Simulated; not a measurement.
**Forms of CaMg2O3: one energy to predict**

Theory: DFT PBE, scalar-relativistic, plane waves, PAW. Settings: cutoff 420 eV, Γ-centred meshes spaced at most about 0.3 Å⁻¹, and about 0.25 Å⁻¹ or finer for metals (2π included), Gaussian smearing. No spin polarisation.

Temperature and zero-point effects are left out. Rows are sorted by volume; energies count from the lowest form computed. Coordination counts O atoms around Ca and Mg (those within 1.25 times the shortest such distance or 1.15 times the sum of covalent radii; a plus sign parts nearer from farther groups; the shortest distance is added where it is long for a bond). The table shows 5 of 6 forms computed.

```tsv
row	form	source	atoms	coordination	V (Å³/atom)	gap on mesh (eV)	ΔE (meV/atom)
1	P-3m1	invented	6	Ca 6, Mg 6	11.1	4.13	0
2	P6/mmm	invented	6	Ca 12 from 3.0 Å, Mg 6	11.8	0	695
3	Cmmm	invented	6	Ca 6, Mg 1+4	12.7	2.52	?
4	Cmmm	invented	6	Ca 2, Mg 4	13.7	0	760
5	R-3m	invented	6	Ca 6, Mg 3	16.9	0.35	658
```

The cell of row 3:

```
Ca Mg O
1.0
     2.22920   -4.99081    0.00000
     2.22920    4.99081    0.00000
     0.00000    0.00000    3.41259
Ca Mg O
1 2 3
Cartesian
  0.0000 0.0000 0.0000
  2.2292 -1.4897 1.7063
  2.2292 1.4897 1.7063
  2.2292 0.0000 0.0000
  2.2292 -3.4377 1.7063
  2.2292 3.4377 1.7063
```

Question: Estimate the missing energy, and say where the row ranks.

Answer: 144 meV/atom, which puts it above row 1 and below row 5. Counting O atoms around Ca and Mg, row 3 has Ca 6, Mg 1+4 and the lowest form (row 1) has Ca 6, Mg 6.

An observed structure of this formula, if there is one, may be missing.

Kohn–Sham gaps at this level usually fall short of measured ones. A magnetic state wasn't ruled out in cells without spin, among them P6/mmm, Cmmm at 13.7 Å³/atom. Cells relaxed within their symmetry can be saddle points. Some types were kept out of the candidates beforehand, so the set may lack a known form.
